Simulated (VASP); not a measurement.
# PbO: refit of a machine-learned force field

PbO, P4/nmm (no. 129), 72 atoms in the cell. PBE with D3(BJ), machine-learned force field (refit); PAW potentials Pb, O (PBE set).

Atoms in the training cell: 72; Temperature the field is meant for (K): 300.

## Input

INCAR.step1:
```
SYSTEM = PbO
ML_LMLFF = .TRUE.
ML_MODE = refit
LWAVE = .FALSE.
LCHARG = .FALSE.
ML_W1 = 0.3
ML_SIGW0 = 1E-7
ML_RCUT2 = 7.0
ML_LMAX2 = 6
ML_MRB2 = 12
```

INCAR.step2:
```
SYSTEM = PbO
ML_LMLFF = .TRUE.
ML_MODE = run
LWAVE = .FALSE.
LCHARG = .FALSE.
IBRION = 11
ISIF = 2
NSW = 14
ISYM = 0
ML_IERR = 1
ML_OUTPUT_MODE = 1
```

INCAR.step3:
```
SYSTEM = PbO
ML_LMLFF = .TRUE.
ML_MODE = run
LWAVE = .FALSE.
LCHARG = .FALSE.
IBRION = 0
NSW = 300
POTIM = 1.5
TEBEG = 300
TEEND = 300
ISYM = 0
MDALGO = 3
LANGEVIN_GAMMA = 10 10
ISIF = 2
RANDOM_SEED = 143378 0 0
ML_OUTBLOCK = 10
NBLOCK = 300
ML_IERR = 50
```

KPOINTS:
```
k-points
0
Gamma
  1 1 1
```

POSCAR.step1:
```
PbO
1.0
   11.9700000000      0.0000000000      0.0000000000
    0.0000000000     11.9700000000      0.0000000000
    0.0000000000      0.0000000000     10.0200000000
Pb O
36 36
Direct
    0.1666666667      0.0000000000      0.3800000000
    0.1666666667      0.0000000000      0.8800000000
    0.1666666667      0.3333333333      0.3800000000
    0.1666666667      0.3333333333      0.8800000000
    0.1666666667      0.6666666667      0.3800000000
    0.1666666667      0.6666666667      0.8800000000
    0.5000000000      0.0000000000      0.3800000000
    0.5000000000      0.0000000000      0.8800000000
    0.5000000000      0.3333333333      0.3800000000
    0.5000000000      0.3333333333      0.8800000000
    0.5000000000      0.6666666667      0.3800000000
    0.5000000000      0.6666666667      0.8800000000
    0.8333333333      0.0000000000      0.3800000000
    0.8333333333      0.0000000000      0.8800000000
    0.8333333333      0.3333333333      0.3800000000
    0.8333333333      0.3333333333      0.8800000000
    0.8333333333      0.6666666667      0.3800000000
    0.8333333333      0.6666666667      0.8800000000
    0.0000000000      0.1666666667      0.1200000000
    0.0000000000      0.1666666667      0.6200000000
    0.0000000000      0.5000000000      0.1200000000
    0.0000000000      0.5000000000      0.6200000000
    0.0000000000      0.8333333333      0.1200000000
    0.0000000000      0.8333333333      0.6200000000
    0.3333333333      0.1666666667      0.1200000000
    0.3333333333      0.1666666667      0.6200000000
    0.3333333333      0.5000000000      0.1200000000
    0.3333333333      0.5000000000      0.6200000000
    0.3333333333      0.8333333333      0.1200000000
    0.3333333333      0.8333333333      0.6200000000
    0.6666666667      0.1666666667      0.1200000000
    0.6666666667      0.1666666667      0.6200000000
    0.6666666667      0.5000000000      0.1200000000
    0.6666666667      0.5000000000      0.6200000000
    0.6666666667      0.8333333333      0.1200000000
    0.6666666667      0.8333333333      0.6200000000
    0.1666666667      0.1666666667      0.0000000000
    0.1666666667      0.1666666667      0.5000000000
    0.1666666667      0.5000000000      0.0000000000
    0.1666666667      0.5000000000      0.5000000000
    0.1666666667      0.8333333333      0.0000000000
    0.1666666667      0.8333333333      0.5000000000
    0.5000000000      0.1666666667      0.0000000000
    0.5000000000      0.1666666667      0.5000000000
    0.5000000000      0.5000000000      0.0000000000
    0.5000000000      0.5000000000      0.5000000000
    0.5000000000      0.8333333333      0.0000000000
    0.5000000000      0.8333333333      0.5000000000
    0.8333333333      0.1666666667      0.0000000000
    0.8333333333      0.1666666667      0.5000000000
    0.8333333333      0.5000000000      0.0000000000
    0.8333333333      0.5000000000      0.5000000000
    0.8333333333      0.8333333333      0.0000000000
    0.8333333333      0.8333333333      0.5000000000
    0.0000000000      0.0000000000      0.0000000000
    0.0000000000      0.0000000000      0.5000000000
    0.0000000000      0.3333333333      0.0000000000
    0.0000000000      0.3333333333      0.5000000000
    0.0000000000      0.6666666667      0.0000000000
    0.0000000000      0.6666666667      0.5000000000
    0.3333333333      0.0000000000      0.0000000000
    0.3333333333      0.0000000000      0.5000000000
    0.3333333333      0.3333333333      0.0000000000
    0.3333333333      0.3333333333      0.5000000000
    0.3333333333      0.6666666667      0.0000000000
    0.3333333333      0.6666666667      0.5000000000
    0.6666666667      0.0000000000      0.0000000000
    0.6666666667      0.0000000000      0.5000000000
    0.6666666667      0.3333333333      0.0000000000
    0.6666666667      0.3333333333      0.5000000000
    0.6666666667      0.6666666667      0.0000000000
    0.6666666667      0.6666666667      0.5000000000
```

POSCAR.step2:
```
PbO
1.0
   12.010539000000      0.000000000000      0.000000000000
    0.000000000000     12.010539000000      0.000000000000
    0.000000000000      0.000000000000     10.053935000000
Pb O
36 36
Direct
    0.163715680000     -0.005006850000      0.372992300000
    0.167918510000      0.009702120000      0.872486820000
    0.157605580000      0.323921880000      0.378709150000
    0.172623270000      0.341225590000      0.881099490000
    0.165243690000      0.666681210000      0.369313660000
    0.177502300000      0.664016920000      0.890699750000
    0.505328350000      0.001337460000      0.367994530000
    0.509339680000     -0.001186970000      0.881430010000
    0.516565770000      0.325852500000      0.387197530000
    0.509572590000      0.324892640000      0.869194900000
    0.496046510000      0.668988900000      0.365787520000
    0.504969390000      0.655437790000      0.882683020000
    0.835524060000     -0.003508830000      0.383686360000
    0.844948920000      0.010862760000      0.885861750000
    0.845376950000      0.323815360000      0.386532900000
    0.836479500000      0.335061090000      0.884439390000
    0.830644550000      0.669234030000      0.378706810000
    0.830478760000      0.660408490000      0.895945570000
    0.006289570000      0.173924410000      0.117396490000
    0.000829900000      0.151067480000      0.624819510000
   -0.008851530000      0.490181640000      0.129722370000
    0.015806030000      0.507831920000      0.615358760000
    0.006669180000      0.831994020000      0.106315180000
    0.001585770000      0.838730270000      0.622993120000
    0.342746610000      0.161694900000      0.118814730000
    0.332715800000      0.155523020000      0.617090270000
    0.333033820000      0.484490950000      0.128432280000
    0.345016480000      0.488131020000      0.601141180000
    0.339867380000      0.840349390000      0.108455660000
    0.340697930000      0.839947150000      0.597747090000
    0.673267450000      0.166882640000      0.117683170000
    0.659805890000      0.161142350000      0.626484560000
    0.664051070000      0.484104110000      0.130244690000
    0.669302220000      0.495111550000      0.613053720000
    0.673729730000      0.838169200000      0.124755240000
    0.664821410000      0.837238860000      0.610265150000
    0.165428020000      0.180634730000     -0.008377700000
    0.159084690000      0.151311190000      0.506702490000
    0.165829580000      0.502142390000      0.021121080000
    0.178486140000      0.498775610000      0.485635530000
    0.176224290000      0.831394480000     -0.027040360000
    0.165500030000      0.832699930000      0.487835570000
    0.505130690000      0.160701830000      0.009787540000
    0.502843810000      0.155838970000      0.499101520000
    0.509919090000      0.491359680000     -0.005336680000
    0.507441630000      0.494654920000      0.483048250000
    0.506296080000      0.838252210000      0.004297150000
    0.506873840000      0.835597080000      0.487707840000
    0.839801340000      0.174213760000      0.008748050000
    0.834546520000      0.156864420000      0.498360820000
    0.835305100000      0.494424010000      0.012683380000
    0.841733630000      0.494723040000      0.501445150000
    0.843953630000      0.846413840000     -0.003716670000
    0.836529820000      0.837073570000      0.504879080000
    0.020551030000      0.004352810000      0.008780300000
    0.003949510000     -0.006586980000      0.497187590000
    0.003557450000      0.337981390000     -0.003546650000
    0.004886840000      0.333621840000      0.510333850000
    0.002279070000      0.657067880000     -0.004948450000
    0.003342800000      0.663419730000      0.503250630000
    0.338176960000      0.009191520000     -0.007488540000
    0.337961830000      0.008594670000      0.467766970000
    0.344298330000      0.332521160000     -0.013520510000
    0.340548460000      0.308239380000      0.501482660000
    0.352624560000      0.656856870000      0.015546600000
    0.336632410000      0.675272820000      0.489186210000
    0.675993390000      0.005809590000      0.006418230000
    0.674593980000      0.004322930000      0.494344690000
    0.667084650000      0.327137510000     -0.017247450000
    0.682908330000      0.315150380000      0.504432340000
    0.661848520000      0.654488030000      0.015219050000
    0.657903360000      0.673440950000      0.494414070000
```

POSCAR.step3:
```
PbO
1.0
   24.021077413385      0.000000000000      0.000000000000
    0.000000000000     24.021077413385      0.000000000000
    0.000000000000      0.000000000000     20.107869313460
Pb O
288 288
Direct
    0.083330000000      0.000000000000      0.190000000000
    0.083330000000      0.000000000000      0.690000000000
    0.083330000000      0.500000000000      0.190000000000
    0.083330000000      0.500000000000      0.690000000000
    0.583330000000      0.000000000000      0.190000000000
    0.583330000000      0.000000000000      0.690000000000
    0.583330000000      0.500000000000      0.190000000000
    0.583330000000      0.500000000000      0.690000000000
    0.083330000000      0.000000000000      0.440000000000
    0.083330000000      0.000000000000      0.940000000000
    0.083330000000      0.500000000000      0.440000000000
    0.083330000000      0.500000000000      0.940000000000
    0.583330000000      0.000000000000      0.440000000000
    0.583330000000      0.000000000000      0.940000000000
    0.583330000000      0.500000000000      0.440000000000
    0.583330000000      0.500000000000      0.940000000000
    0.083330000000      0.166670000000      0.190000000000
    0.083330000000      0.166670000000      0.690000000000
    0.083330000000      0.666670000000      0.190000000000
    0.083330000000      0.666670000000      0.690000000000
    0.583330000000      0.166670000000      0.190000000000
    0.583330000000      0.166670000000      0.690000000000
    0.583330000000      0.666670000000      0.190000000000
    0.583330000000      0.666670000000      0.690000000000
    0.083330000000      0.166670000000      0.440000000000
    0.083330000000      0.166670000000      0.940000000000
    0.083330000000      0.666670000000      0.440000000000
    0.083330000000      0.666670000000      0.940000000000
    0.583330000000      0.166670000000      0.440000000000
    0.583330000000      0.166670000000      0.940000000000
    0.583330000000      0.666670000000      0.440000000000
    0.583330000000      0.666670000000      0.940000000000
    0.083330000000      0.333330000000      0.190000000000
    0.083330000000      0.333330000000      0.690000000000
    0.083330000000      0.833330000000      0.190000000000
    0.083330000000      0.833330000000      0.690000000000
    0.583330000000      0.333330000000      0.190000000000
    0.583330000000      0.333330000000      0.690000000000
    0.583330000000      0.833330000000      0.190000000000
    0.583330000000      0.833330000000      0.690000000000
    0.083330000000      0.333330000000      0.440000000000
    0.083330000000      0.333330000000      0.940000000000
    0.083330000000      0.833330000000      0.440000000000
    0.083330000000      0.833330000000      0.940000000000
    0.583330000000      0.333330000000      0.440000000000
    0.583330000000      0.333330000000      0.940000000000
    0.583330000000      0.833330000000      0.440000000000
    0.583330000000      0.833330000000      0.940000000000
    0.250000000000      0.000000000000      0.190000000000
    0.250000000000      0.000000000000      0.690000000000
    0.250000000000      0.500000000000      0.190000000000
    0.250000000000      0.500000000000      0.690000000000
    0.750000000000      0.000000000000      0.190000000000
    0.750000000000      0.000000000000      0.690000000000
    0.750000000000      0.500000000000      0.190000000000
    0.750000000000      0.500000000000      0.690000000000
    0.250000000000      0.000000000000      0.440000000000
    0.250000000000      0.000000000000      0.940000000000
    0.250000000000      0.500000000000      0.440000000000
    0.250000000000      0.500000000000      0.940000000000
    0.750000000000      0.000000000000      0.440000000000
[... 468 lines left out ...]
    0.333330000000      0.000000000000      0.500000000000
    0.333330000000      0.500000000000      0.000000000000
    0.333330000000      0.500000000000      0.500000000000
    0.833330000000      0.000000000000      0.000000000000
    0.833330000000      0.000000000000      0.500000000000
    0.833330000000      0.500000000000      0.000000000000
    0.833330000000      0.500000000000      0.500000000000
    0.333330000000      0.000000000000      0.250000000000
    0.333330000000      0.000000000000      0.750000000000
    0.333330000000      0.500000000000      0.250000000000
    0.333330000000      0.500000000000      0.750000000000
    0.833330000000      0.000000000000      0.250000000000
    0.833330000000      0.000000000000      0.750000000000
    0.833330000000      0.500000000000      0.250000000000
    0.833330000000      0.500000000000      0.750000000000
    0.333330000000      0.166670000000      0.000000000000
    0.333330000000      0.166670000000      0.500000000000
    0.333330000000      0.666670000000      0.000000000000
    0.333330000000      0.666670000000      0.500000000000
    0.833330000000      0.166670000000      0.000000000000
    0.833330000000      0.166670000000      0.500000000000
    0.833330000000      0.666670000000      0.000000000000
    0.833330000000      0.666670000000      0.500000000000
    0.333330000000      0.166670000000      0.250000000000
    0.333330000000      0.166670000000      0.750000000000
    0.333330000000      0.666670000000      0.250000000000
    0.333330000000      0.666670000000      0.750000000000
    0.833330000000      0.166670000000      0.250000000000
    0.833330000000      0.166670000000      0.750000000000
    0.833330000000      0.666670000000      0.250000000000
    0.833330000000      0.666670000000      0.750000000000
    0.333330000000      0.333330000000      0.000000000000
    0.333330000000      0.333330000000      0.500000000000
    0.333330000000      0.833330000000      0.000000000000
    0.333330000000      0.833330000000      0.500000000000
    0.833330000000      0.333330000000      0.000000000000
    0.833330000000      0.333330000000      0.500000000000
    0.833330000000      0.833330000000      0.000000000000
    0.833330000000      0.833330000000      0.500000000000
    0.333330000000      0.333330000000      0.250000000000
    0.333330000000      0.333330000000      0.750000000000
    0.333330000000      0.833330000000      0.250000000000
    0.333330000000      0.833330000000      0.750000000000
    0.833330000000      0.333330000000      0.250000000000
    0.833330000000      0.333330000000      0.750000000000
    0.833330000000      0.833330000000      0.250000000000
    0.833330000000      0.833330000000      0.750000000000
```

1 further input file isn't shown.

Commands (each step's output is kept before the next begins):
```
cat potpaw_PBE.64/Pb/POTCAR potpaw_PBE.64/O/POTCAR > POTCAR
cp ../ML_AB.train ML_AB
cp INCAR.step1 INCAR
cp POSCAR.step1 POSCAR
mpirun -np 8 vasp_gam > vasp.out
cp ML_FFN ML_FF
# POSCAR.test: 13 further structures after the one in POSCAR, taken evenly from XDATCAR of a force-field run
cp INCAR.step2 INCAR
cp POSCAR.step2 POSCAR
mpirun -np 8 vasp_gam < POSCAR.test > vasp.out
cp INCAR.step3 INCAR
cp POSCAR.step3 POSCAR
mpirun -np 8 vasp_gam > vasp.out
```

## Result

- Force error on fresh DFT frames (meV/Å): 18.7
- Energy error on fresh frames (meV/atom): 0.35
- Stress error on fresh frames (kbar): 0.40
- Force error on the frames not used to choose settings (meV/Å): 18.8
- Force error on the training data (meV/Å): 14.5
- Energy error on the training data (meV/atom): 0.099
- Training structures: 219
- Local reference configurations: 834
- Time for an MD step (ms): 31.2
- Atoms in that MD run: 576
- Largest spilling factor: 0.0001

The last step only times the field: an MD step of 576 atoms takes 31.2 ms.

No INCAR names the functional, since the energies and forces come from ML_AB, computed with PBE.

The forces of the test frames spread by 483 meV/Å, so the field's error is 3.9 % of them.

ML_LOGFILE:
```
ML_LOGFILE 0.2.5

* MEMORY INFORMATION ********************

Estimated memory consumption for ML force field generation (MB):

Persistent allocations for force field  :    259.8
|
|-- CMAT for basis  :      0.8
|-- SINV for basis  :      0.8
|-- FMAT for basis  :      0.0
|-- DESC for basis  :      3.9
|-- DESC product matrix  :      0.5

Persistent allocations for ab initio data     :      2.8
|
|-- Ab initio data  :      0.0
|-- Ab initio data (new)  :      2.8

Temporary allocations for sparsification  :      0.0
|
|-- SVD matrices  :      0.0

Other temporary allocations  :     96.8
|
|-- Descriptors  :      0.0
|-- Regression  :      0.0
|-- Prediction  :     96.8

Total memory consumption  :    359.4

********************

* MACHINE LEARNING SETTINGS ********************

General settings
------------------------------------------------------------
Machine learning operation mode in strings (supertag)  :           run (I) ML_MODE
Machine learning operation mode  :             2     ML_ISTART
Machine learning force field type  :        kernel     ML_TYPE
Controls the verbosity of the output at each MD step when machine learning is used  :             0     ML_OUTPUT_MODE
[... 203 lines left out ...]

Program part                                         system clock (sec)       cpu time (sec)
---------------------------------------------------|--------------------|-------------------
Setup (file I/O, parameters,...)                   |              0.265 |              0.265
Descriptor and design matrix                       |              0.000 |              0.000
Sparsification of configurations                   |              0.008 |              0.008
Regression                                         |              0.000 |              0.000
Prediction                                         |              9.374 |              9.373
---------------------------------------------------|--------------------|-------------------
TOTAL                                              |              9.647 |              9.646

********************
```

ML_LOGFILE.step1:
```
ML_LOGFILE 0.2.5

* MEMORY INFORMATION ********************

Estimated memory consumption for ML force field generation (MB):

Persistent allocations for force field  :    367.7
|
|-- CMAT for basis  :      3.2
|-- SINV for basis  :      1.1
|-- FMAT for basis  :    101.3
|-- DESC for basis  :      4.5
|-- DESC product matrix  :      0.5

Persistent allocations for ab initio data     :      1.4
|
|-- Ab initio data  :      1.3
|-- Ab initio data (new)  :      0.1

Temporary allocations for sparsification  :     25.6
|
|-- SVD matrices  :     25.6

Other temporary allocations  :     21.2
|
|-- Descriptors  :      9.4
|-- Regression  :      2.0
|-- Prediction  :      9.8

Total memory consumption  :    415.9

********************

* MACHINE LEARNING SETTINGS ********************

General settings
------------------------------------------------------------
Machine learning operation mode in strings (supertag)  :         refit (I) ML_MODE
Machine learning operation mode  :             4     ML_ISTART
Machine learning force field type  :        kernel     ML_TYPE
Controls the verbosity of the output at each MD step when machine learning is used  :             1     ML_OUTPUT_MODE
[... 186 lines left out ...]

Program part                                         system clock (sec)       cpu time (sec)
---------------------------------------------------|--------------------|-------------------
Setup (file I/O, parameters,...)                   |              0.169 |              0.169
Descriptor and design matrix                       |              0.040 |              0.040
Sparsification of configurations                   |              0.144 |              0.143
Regression                                         |              3.552 |              3.552
Prediction                                         |              7.294 |              7.294
---------------------------------------------------|--------------------|-------------------
TOTAL                                              |             11.200 |             11.199

********************
```

ML_LOGFILE.step2:
```
ML_LOGFILE 0.2.5

* MEMORY INFORMATION ********************

Estimated memory consumption for ML force field generation (MB):

Persistent allocations for force field  :    259.4
|
|-- CMAT for basis  :      0.8
|-- SINV for basis  :      0.8
|-- FMAT for basis  :      0.0
|-- DESC for basis  :      3.9
|-- DESC product matrix  :      0.5

Persistent allocations for ab initio data     :      0.4
|
|-- Ab initio data  :      0.0
|-- Ab initio data (new)  :      0.4

Temporary allocations for sparsification  :      0.0
|
|-- SVD matrices  :      0.0

Other temporary allocations  :     17.9
|
|-- Descriptors  :      0.0
|-- Regression  :      0.0
|-- Prediction  :     17.9

Total memory consumption  :    277.7

********************

* MACHINE LEARNING SETTINGS ********************

General settings
------------------------------------------------------------
Machine learning operation mode in strings (supertag)  :           run (I) ML_MODE
Machine learning operation mode  :             2     ML_ISTART
Machine learning force field type  :        kernel     ML_TYPE
Controls the verbosity of the output at each MD step when machine learning is used  :             1 (I) ML_OUTPUT_MODE
[... 203 lines left out ...]

Program part                                         system clock (sec)       cpu time (sec)
---------------------------------------------------|--------------------|-------------------
Setup (file I/O, parameters,...)                   |              0.261 |              0.261
Descriptor and design matrix                       |              0.000 |              0.000
Sparsification of configurations                   |              0.008 |              0.008
Regression                                         |              0.000 |              0.000
Prediction                                         |              0.100 |              0.100
---------------------------------------------------|--------------------|-------------------
TOTAL                                              |              0.369 |              0.369

********************
```

Limits: The settings are judged on half of the 14 test frames, all at one temperature; the other half is kept to check the outcome.

VASP 6.6.1 took 52 s on 8 cores (AMD EPYC 9R45 (Zen 5)), a shared host.
